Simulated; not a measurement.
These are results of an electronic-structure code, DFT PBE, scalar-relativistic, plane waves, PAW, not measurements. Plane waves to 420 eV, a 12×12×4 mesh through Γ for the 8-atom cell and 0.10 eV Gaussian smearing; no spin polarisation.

Formation energies are uncorrected and count from the elements' standard states at the same level.

Task: Suggest a trial structure for a hexagonal metal that holds Al and 1 more element, with a formation energy near −0.22 eV/atom and about 19 Å³ per atom, in a cell of 8 atoms.

Result: AlAs, space group P6_3/mmc (No. 194). Al is surrounded by 6 As at 2.64–2.66 Å and 1 Al at 2.97 Å; As on a site of symmetry -6m2 is surrounded by 6 Al at 2.64 Å; As on a site of symmetry -3m has 6 Al at 2.66 Å.

Space group P6_3/mmc (No. 194). a = 3.788 Å, b = 3.788 Å, c = 11.975 Å, α = 90.00°, β = 90.00°, γ = 120.00°
| atom | site | symmetry | x | y | z |
| --- | --- | --- | --- | --- | --- |
| Al | 4f | 3m. | 0.3333 | 0.6667 | 0.8739 |
| As | 2c | -6m2 | 0.6667 | 0.3333 | 0.7500 |
| As | 2a | -3m. | 0.0000 | 0.0000 | 0.0000 |

The volume per atom is 18.60 Å³. The density is 4.55 g/cm³. The formation energy is −0.22 eV/atom and the gap on the 12×12×4 mesh of the 8-atom cell is 0 eV (a metal).

It was reached by relaxing an invented guess, and it needn't be the stable form of this composition. The answer needn't be unique; the calculation gave this one.

The reference form of As is held partly by dispersion forces, which this level lacks. Symmetry constrained the relaxation, so the result can be a saddle point.

Wall time of the runs with 8 atoms in the input, where recorded: PBE single point, 5.8 s; PBE cell relaxation (2 runs), 28 to 91 s each. They ran on one thread of Arm Neoverse V1. Launch command: `dft run input.yaml --threads 1 --pin off --max-ram 2048MiB --backend cpu --events-out ev --progress --plain --runs-dir out`. The times give a sense of scale, and aren't a controlled comparison. The hosts were shared, so the times are rough. The program was a development build.
